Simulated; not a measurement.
**An added Be started as a split pair with a Zn atom in chalcopyrite ZnSiP2, 65 atoms, charge +2**

All numbers come from an electronic-structure code (PAW, plane waves, no spin–orbit coupling) at the single k point (¼, ¼, ¼) without its symmetry partners. The atoms were relaxed with PBEsol in a fixed cell; other functionals are single points on those atoms unless said otherwise. The valence top and gap of the host come from the perfect supercell at Γ, which can miss a band edge that doesn't fold there, PBEsol gap 1.13 eV, HSE06 gap 1.97 eV. The charge correction uses an assumed dielectric constant of 11.

Cell: a = 10.705 Å, b = 10.705 Å, c = 10.445 Å, α = 90.00°, β = 90.00°, γ = 90.00°.

Nearest atoms after relaxation, from the placed atom (for vacancies from the middle of the vacant sites): P at 2.23 Å, P at 2.25 Å, P at 2.29 Å, P at 2.34 Å, Zn at 2.54 Å, Zn at 2.70 Å, Zn at 2.78 Å, Si at 2.79 Å.

Chemical potentials μ are those of reference phases of the elements at zero temperature by the same functional (the usual solids, diamond for C, grey Sn, and the molecules H2, N2, O2, F2, Cl2, Br2 and S8).

```csv
functional,E(defect) − E(host) − Σ nμ + q·E_VBM (eV),monopole (eV),alignment (eV),formation energy at E_F = VBM (eV),moment (μB),"wall time, shared host"
PBEsol,0.17,0.70,-0.12,0.75,0 (no spin),28 s on NVIDIA GB300 (relaxation)
```

Question: Estimate the formation energy and moment that HSE06 gives on these atoms.

Answer: 0.05 eV at E_F = VBM (-0.54 eV before the monopole term 0.70 eV and the alignment -0.11 eV), moment 0 (no spin).

HSE06 one-electron levels near the gap (the ten most localised at most), from the host's valence top, not corrected for the charge's images:

```
level (eV)  spin  filling  atoms sharing it  element of the atom with most weight
     -0.24  both     2.00              53.2                                spread
     -0.15  both     2.00              50.5                                spread
      2.23  both     0.00              30.7                                spread
```

All elements are taken at their own reference at once; growth conditions shift these energies, within the limits that competing phases set.

One k point and a cell of this size can leave errors of several tenths of an eV in such numbers.
